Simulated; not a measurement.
# TiSe2: the cost of one run

Method: DFT PBE, scalar-relativistic, plane waves, PAW.

### 1 The system as given

Symmetry: P4/mmm, No. 123, tetragonal system. Conventional cell: a = 3.750 Å, b = 3.750 Å, c = 5.304 Å, α = 90.00°, β = 90.00°, γ = 90.00°. Ti (site symmetry 4/mmm) is surrounded by 6 Se at 2.65 Å. Se (site symmetry 4/mmm) is surrounded by 2 Ti at 2.65 Å. Se (site symmetry 4/mmm) has 4 Ti at 2.65 Å as nearest neighbours.

As a file:

```cif
data_structure
_symmetry_space_group_name_H-M 'P 1'
_symmetry_Int_Tables_number 1
_cell_length_a 3.7505
_cell_length_b 3.7505
_cell_length_c 5.3040
_cell_angle_alpha 90.000
_cell_angle_beta 90.000
_cell_angle_gamma 90.000
_cell_volume 74.61
loop_
_atom_site_label
_atom_site_type_symbol
_atom_site_fract_x
_atom_site_fract_y
_atom_site_fract_z
_atom_site_occupancy
Ti1 Ti 0.00000 0.00000 0.00000 1
Se1 Se 0.00000 0.00000 0.50000 1
Se2 Se 0.50000 0.50000 0.00000 1
```

Recipe of the guess: ordered vacancies on the cation sites of rock salt (P4/mmm, No. 123). Lengths come from tabulated atomic sizes and are only a guess.

### 2 A first look at the guess

File input.yaml:

```yaml
crystal:
  lattice:
    - [3.75049437, 0.0, 0.0]
    - [0.0, 3.75049437, 0.0]
    - [0.0, 0.0, 5.304]
  atoms:
    - { symbol: Ti, position: [0.0, 0.0, 0.0], spin: 1.0 }
    - { symbol: Se, position: [0.0, 0.0, 0.5] }
    - { symbol: Se, position: [0.5, 0.5, 0.0] }
basis:
  ecutwfc: 420
kpoints:
  mp_grid: { grid: [4, 4, 4] }
hamiltonian:
  xc: pbe
scf:
  occupations: { method: gaussian, width: 0.1 }
  lower_state_search: "off"
output:
  forces: true
  stress: true
  eigenvalues: true
  populations: true
magnetization:
  spin_polarized: true
```

The run is started by

```console
dft run input.yaml --threads 1 --pin off --max-ram 2048MiB --backend cpu --events-out ev --progress --plain --runs-dir out
```

What time and memory should one allow on 1 thread of Intel Xeon 6975P-C (Granite Rapids), shared host?

About 3.8 s, with a peak of 0.41 GiB.
